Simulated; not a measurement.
All numbers below come from DFT PBE, scalar-relativistic, plane waves, PAW. Settings: cutoff 420 eV, Γ-centred meshes spaced at most about 0.3 Å⁻¹, and about 0.25 Å⁻¹ or finer for metals (2π included), Gaussian smearing. No spin polarisation.

Temperature and zero-point effects are left out.

Two forms of Be₃H₄Br₂ were relaxed alike.

1.

```
CELL_PARAMETERS angstrom
3.35395 0.00000 0.00000
-1.67697 2.90460 0.00000
0.00000 0.00000 9.71676
ATOMIC_POSITIONS crystal
Be 0.66667 0.33333 0.90787
Be 0.00000 0.00000 0.50000
Be 0.33333 0.66667 0.09213
H 0.33333 0.66667 0.50366
H 0.66667 0.33333 0.05217
H 0.66667 0.33333 0.49634
H 0.33333 0.66667 0.94783
Br 0.00000 0.00000 0.75831
Br 0.00000 0.00000 0.24169
```

2.

```
CELL_PARAMETERS angstrom
3.71092 0.00000 0.00000
-1.72863 3.34474 0.00000
-0.18558 -0.22223 13.08384
ATOMIC_POSITIONS crystal
Be 0.49781 0.93497 0.06395
Be 0.84790 0.30498 0.49942
Be 0.98747 0.42650 0.93619
H 0.55807 0.14214 0.42615
H 0.33796 0.58897 0.00026
H 0.13761 0.46800 0.57271
H 0.64745 0.27260 0.00030
Br 0.00578 0.94157 0.16051
Br 0.97996 0.92029 0.84051
```

**Question.** Which form is favoured at zero pressure, and by what margin per atom?

**Answer.** Cell 2 is lower, by 0.36 eV/atom. Cell 1 has space group P-3m1 (No. 164), 10.5 Å³/atom and no gap on its mesh; cell 2 has space group P1 (No. 1), 18.0 Å³/atom and a gap of 3.18 eV. In cell 1, Be on a site of symmetry 3m has 1 H at 1.40 Å, 3 H at 1.97 Å and 3 Br at 2.42 Å; H on its first site has 3 Be at 1.94 Å and 3 H at 1.94 Å; Br is surrounded by 4 Be at 2.42–2.51 Å and 3 H at 2.67 Å; 2 more sites not described. In cell 2, around Be on its first site lie 2 H at 1.41 Å and 2 Br at 2.24 Å; around H on its first site lies 1 Be at 1.34 Å; Br on its first site is surrounded by 2 Be at 2.24 Å; 6 more sites not described. Origin: cell 1, invented; cell 2, invented, then shaken at random and relaxed again. Shaken at random and relaxed again, cell 1 falls into cell 2, 0.36 eV/atom lower, so it is a saddle point or a shallow minimum.

No dispersion correction is applied, so the spacing and binding between layers, chains or molecules are poorly described (P-3m1, P1), and this can change margins and order among such cells. Kohn–Sham gaps at this level usually fall short of measured ones. With hydrogen, zero-point motion can shift such differences by 10 meV/atom or more. Cells without such a test can be saddle points.
